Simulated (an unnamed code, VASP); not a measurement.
## NaCl in VASP and in the unnamed code

File POSCAR:

```
NaCl
1.0
    3.6935910000      0.0000000000      0.0000000000
    0.0000000000      3.6935910000      0.0000000000
    0.0000000000      0.0000000000      3.6935910000
Na Cl
1 1
Direct
    0.0000000000      0.0000000000      0.0000000000
    0.5000000000      0.5000000000      0.5000000000
```

File INCAR.step1:

```
PREC = Accurate
ENCUT = 520
EDIFF = 1E-5
ISMEAR = -1
SIGMA = 0.0249
LREAL = F
LASPH = T
NELM = 60
ALGO = Normal
ISIF = 2
LWAVE = T
LCHARG = F
GGA = PE
NBANDS = 14
```

Contents of INCAR.step2:

```
PREC = Accurate
ENCUT = 520
EDIFF = 1E-6
ISMEAR = -1
SIGMA = 0.0249
LREAL = F
LASPH = T
NELM = 60
ALGO = Normal
ISIF = 2
LWAVE = F
LCHARG = F
GGA = PE
LHFCALC = T
AEXX = 0.25
PRECFOCK = Normal
HFRCUT = -1
ISTART = 1
NBANDS = 14
```

KPOINTS

```
regular mesh
0
Gamma
  3 3 3
```

Input for the unnamed code:

```yaml
crystal:
  lattice:
    - [3.693591, 0.0, 0.0]
    - [0.0, 3.693591, 0.0]
    - [0.0, 0.0, 3.693591]
  atoms:
    - { symbol: Na, position: [0.0, 0.0, 0.0] }
    - { symbol: Cl, position: [0.5, 0.5, 0.5] }
kpoints:
  mp_grid: { grid: [3, 3, 3], shift: [0, 0, 0] }
magnetization:
  spin_polarized: false
scf:
  occupations: { method: fermi_dirac, width: 0.0249 }
hamiltonian:
  pseudopotentials: { kind: paw }
  xc: pbe0
basis:
  ecutwfc: 420
  fft_grid_basis: typed
output:
  forces: true
  stress: true
  eigenvalues: true
  bader: true
  populations: true
  elf: true
  write_potential: true
  volumetric_format: npy
  dos:
    e_range: [-12, 8]
    de: 0.05
    projected: { site_lists: { Cl: [Cl], Na: [Na] } }
```

The cell was built by a generator and needn't be a form met in nature.

Alike in both runs: task single point; functional PBE0; k mesh 3 × 3 × 3; occupations fermi-dirac, width 0.0249 eV; no spin polarisation.

```csv
,VASP,unnamed code
version,VASP 6.6.1,unnamed code
potentials or method,"VASP PAW PBE potentials, release 64 (Na_pv, Cl)",PAW plane waves
plane-wave cutoff (eV),520,420
valence electrons in the cell,14,16
```

```csv
,VASP,unnamed code,unnamed code less VASP
gap on the k mesh at the Fermi level (eV),5.66,5.62,-0.034
pressure (GPa),-3.1,-3.0,+0.11
```

The two sets of potentials don't hold the same shells in valence. The unnamed code warned: «stress_exchange_threshold_loose».

Caveats: the k mesh is coarse (spacing up to 0.57 Å⁻¹), so the values aren't converged, least of all with exact exchange; the PAW data sets were made with another functional, which shifts forces and pressure a little (VASP); an odd mesh through Γ misses points on the zone boundary, where band edges often lie.
